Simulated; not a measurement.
# Energy, volume and coordination in GaSe3

These are results of DFT PBE, scalar-relativistic, plane waves, PAW, not measurements. Settings: cutoff 420 eV, Γ-centred meshes spaced at most about 0.3 Å⁻¹, and about 0.25 Å⁻¹ or finer for metals (2π included), Gaussian smearing. No spin polarisation.

All energies are static (0 K, no zero-point motion). Rows are sorted by volume; energies count from the lowest form computed. Coordination counts Se atoms around Ga (those within 1.25 times the shortest such distance or 1.15 times the sum of covalent radii; a plus sign parts nearer from farther groups; the shortest distance is added where it is long for a bond).

| row | form | source | atoms | coordination | V (Å³/atom) | gap on mesh (eV) | ΔE (meV/atom) |
| --- | --- | --- | --- | --- | --- | --- | --- |
| 1 | BiF3 (D0_3) type, Fm-3m | invented | 4 | Ga 8+6 from 3.0 Å | 20.4 | 0 | 238 |
| 2 | Pm-3n | invented | 8 | Ga 12 from 3.1 Å | 21.1 | 0 | 319 |
| 3 | P6_3/mmc | invented | 8 | Ga 12 from 3.2 Å | 26.3 | 0 | ? |
| 4 | I4/mcm | invented | 8 | Ga 2+4 | 29.5 | 0 | 0 |
| 5 | ReO3 type, Pm-3m | invented | 4 | Ga 6 | 32.0 | 0 | 367 |

The cell of row 3:

```
Ga Se
1.0
     6.52143    0.00000    0.00000
    -3.26072    5.64773    0.00000
     0.00000    0.00000    5.71005
Ga Se
2 6
Direct
  0.33333 0.66667 0.25000
  0.66667 0.33333 0.75000
  0.79546 0.59091 0.25000
  0.20454 0.79546 0.75000
  0.40909 0.20454 0.25000
  0.20454 0.40909 0.75000
  0.79546 0.20454 0.25000
  0.59091 0.79546 0.75000
```

Question: Estimate the missing energy, and say where the row ranks.

Answer: 204 meV/atom, which puts it above row 4 and below row 1. Counting Se atoms around Ga, row 3 has Ga 12 from 3.2 Å and the lowest form (row 4) has Ga 2+4. Row 3 holds Se–Se units of three or more atoms (shortest 2.52 Å); the lowest form (row 4) holds Se–Se pairs (shortest 2.30 Å).

An observed structure of this formula, if there is one, may be missing.

In Fm-3m, Pm-3m an odd number of electrons in the primitive cell allows no gap without spin; a larger cell or a magnetic state could open one. Cells relaxed within their symmetry can be saddle points. Some candidate types were left out of the draw beforehand, so a known form may be missing.

Selenium–selenium bonding appears to matter more here than packing or the number of Ga neighbours. The ReO3 type gives gallium an ordinary sixfold shell yet lies highest, at 367 meV/atom. Its corner-sharing framework has no Se–Se bonds, so trivalent gallium cannot supply enough electrons to make every selenium a selenide, and holes remain in the Se 4p band. Pairing relieves this shortage by emptying the Se–Se σ* level, and the pairs at 2.30 Å in the lowest form have the length of a normal single bond. In row 3 the contacts of 2.52 Å are stretched, and gallium sits in a cage too large for strong Ga–Se bonds; both probably contribute to its 204 meV/atom. Density alone does not set the order, since the lowest form is the second most voluminous and the two densest are both unfavourable. The ranking does not show whether even the lowest form would survive decomposition into Ga2Se3 and selenium.
